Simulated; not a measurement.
**As: the effect of target pressure**

Crystal: As.

```
CELL_PARAMETERS angstrom
4.56640 0.00000 0.00000
-2.28320 3.95462 0.00000
0.00000 0.00000 2.83374
ATOMIC_POSITIONS crystal
As 0.33333 0.66667 0.00000
As 0.66667 0.33333 0.00000
```

The cell was built by a generator and needn't be a form met in nature.

Alike in all runs:

* Program: an electronic-structure code
* Task: relaxation of cell and atoms
* Functional: PBEsol
* Potentials or basis: built-in PAW
* Cutoff: 420 eV (not typed: the program's choice for these potentials)
* k mesh: 7 × 7 × 9
* Occupations: fermi-dirac, width 0.05 eV
* Spin: no spin polarisation

Each run relaxes the cell or the atoms first.

```csv
target pressure,relaxed volume (Å³/atom)
0 GPa,24.30
2 GPa,23.43
5 GPa,22.45
10 GPa,21.19
20 GPa,19.48
30 GPa,?
```

What does the run with target pressure 30 GPa give?

Relaxed volume 18.22 Å³/atom.

Worked out: In Murnaghan's law V^(-B') rises as a straight line in P. The other rows fit best with B' = 4.5, V0 = 24.28 Å³/atom and B0 = 53 GPa, which gives 18.33 Å³/atom at 30 GPa, against the run's 18.22.

Caveats: the plane-wave basis is chosen anew once the cell has moved, so the energies of steps on either side of that aren't comparable; the PAW data sets come from PBE, with cores solved anew for the run's functional, which leaves a small shift of forces and pressure; the volume moved by over 15 % (some runs).

Run times: 6 timed runs behind this (PBEsol cell relaxation; inputs of 2 atoms) needed 7.2 to 12 s of wall time each (median 8 s), on 2 threads of Intel Xeon Platinum 8259CL (Skylake/Cascade Lake). Launch command: `dft run input.yaml --threads 2 --pin off --max-ram 5632MiB --backend cpu --events-out ev --progress --plain --runs-dir out`. The hosts were shared, and the program was a development build.
